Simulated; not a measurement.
Computed with an electronic-structure code, DFT PBE, scalar-relativistic, plane waves, PAW. Cutoff 420 eV, Γ-centred meshes of about 0.25 Å⁻¹ or finer for metals and 0.3 Å⁻¹ for insulators (2π included), Gaussian smearing. No spin polarisation.

All energies are static (0 K, no zero-point motion).

Two forms of SiB3 were relaxed alike.

1.

```cif
data_structure
_symmetry_space_group_name_H-M 'R3m:H'
_symmetry_Int_Tables_number 160
_cell_length_a 4.9506
_cell_length_b 4.9506
_cell_length_c 15.7272
_cell_angle_alpha 90.000
_cell_angle_beta 90.000
_cell_angle_gamma 120.000
_cell_volume 333.82
loop_
_atom_site_label
_atom_site_type_symbol
_atom_site_symmetry_multiplicity
_atom_site_Wyckoff_symbol
_atom_site_fract_x
_atom_site_fract_y
_atom_site_fract_z
_atom_site_occupancy
Si1 Si 9 b 0.82732 0.17268 0.22005 1
B1 B 9 b 0.88335 0.11665 0.09076 1
B2 B 9 b 0.46189 0.53811 0.32335 1
B3 B 9 b 0.19722 0.80278 0.02550 1
```

2.

```cif
data_structure
_symmetry_space_group_name_H-M 'P6_3/mmc'
_symmetry_Int_Tables_number 194
_cell_length_a 2.9267
_cell_length_b 2.9267
_cell_length_c 8.6906
_cell_angle_alpha 90.000
_cell_angle_beta 90.000
_cell_angle_gamma 120.000
_cell_volume 64.47
loop_
_atom_site_label
_atom_site_type_symbol
_atom_site_symmetry_multiplicity
_atom_site_Wyckoff_symbol
_atom_site_fract_x
_atom_site_fract_y
_atom_site_fract_z
_atom_site_occupancy
Si1 Si 2 a 0.00000 0.00000 0.00000 1
B1 B 4 f 0.33333 0.66667 0.15564 1
B2 B 2 d 0.33333 0.66667 0.75000 1
```

Question: Which would you expect to be lower, and how large is the difference?

Answer: They are level within the accuracy (2 meV/atom apart, with cell 2 the lower in these runs). Cell 1 has space group R3m (No. 160), 9.3 Å³/atom and no gap on its mesh; cell 2 has space group P6_3/mmc (No. 194), 8.1 Å³/atom and no gap. Counting B atoms around Si (those within 1.25 times the shortest such distance or 1.15 times the sum of covalent radii), cell 1 has Si 4 and cell 2 has Si 6. Cell 1 holds Si–Si units of three or more atoms (shortest 2.39 Å) and B–B nets (shortest 1.73 Å); cell 2 holds B–B nets (shortest 1.64 Å). Even the lower one lies +0.41 eV/atom against the reference forms of the elements (uncorrected), so neither is stable at this level. Both come from trial cells of a structure search, whose lowest cell (R-3m, 9.2 Å³/atom) lies 111 meV/atom below the lower of the two.

The k mesh leaves some 4 meV/atom of noise in the energy of each metallic cell. Cells relaxed within their symmetry can be saddle points. Some candidate types were left out of the draw beforehand, so a known form may be missing.

Run times: 3 of the runs behind this (PBE cell relaxation; inputs of 8 to 16 atoms) needed 10 to 35 s of wall time each, on one thread of AMD EPYC 9R45 (Zen 5). Launch command: `dft run input.yaml --threads 1 --pin off --max-ram 2560MiB --backend cpu --events-out ev --progress --plain --runs-dir out`. The hosts were shared, and the program was a development build.
